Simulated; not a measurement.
# PdTe2: a single-point run

The task is a single-point run on PdTe2. The structure is shown as the input types it. The cell is built on a prototype (CdI2 type) and needn't be the phase found in nature.

Method: density functional or hybrid calculation with the settings of its input, plane waves (as first typed).

3 further runs of the same task are left out: 3 that didn't finish.

## Step 1: The system as given

Symmetry: P-3m1, No. 164, trigonal system. Conventional cell: a = 4.054 Å, b = 4.054 Å, c = 5.183 Å, α = 90.00°, β = 90.00°, γ = 120.00°. Pd (site symmetry -3m) has 6 Te at 2.71 Å as nearest neighbours. Te (site symmetry 3m) is surrounded by 3 Pd at 2.71 Å.

The input asks for a charge of +2 e on the cell.

As a file:

```xyz
3
Lattice="4.0536 0.0000 0.0000 -2.0268 3.5106 0.0000 0.0000 0.0000 5.1831" Properties=species:S:1:pos:R:3 pbc="T T T"
Pd    0.0000    0.0000    0.0000
Te    0.0000    2.3404    1.3640
Te    2.0268    1.1702    3.8191
```

## Step 2: Running it

Contents of input.yaml:

```yaml
crystal:
  lattice:
    - [4.0536363189, 0.0, 0.0]
    - [-2.0268181594, 3.5105520299, 0.0]
    - [0.0, 0.0, 5.1831113035]
  atoms:
    - { symbol: Pd, position: [0.0, 0.0, 0.0] }
    - { symbol: Te, position: [0.3333333333, 0.6666666667, 0.263156041] }
    - { symbol: Te, position: [0.6666666667, 0.3333333333, 0.736843959] }
kpoints:
  mp_grid: { grid: [6, 6, 4] }
hamiltonian:
  xc: pbe
scf:
  occupations: { method: fermi_dirac, width: 0.02 }
  n_extra_bands: 4
  max_iter: 63
output:
  forces: true
  stress: true
  eigenvalues: true
total_charge: 2
```

The run is started by

```sh
$ dft run input.yaml --threads 4 --pin off --max-ram 3686MiB --backend cpu --events-out ev --progress --plain --runs-dir out
```

**Question.** How will this run end, and is anything wrong with its input?

This run ends as converged. Convergence says nothing about whether the input makes sense.

In the input, total_charge is 2. The net charge is not the one intended, so the run treats another number of electrons.

Run again and compare: delete total_charge (the default then holds).

Of two timed runs behind this (inputs of 3 atoms), the shorter took 1.2 s of wall time and the longer 1.5 s, on 4 threads (processor not recorded). For example: PBE single point, 1.2 s. The program was a development build.
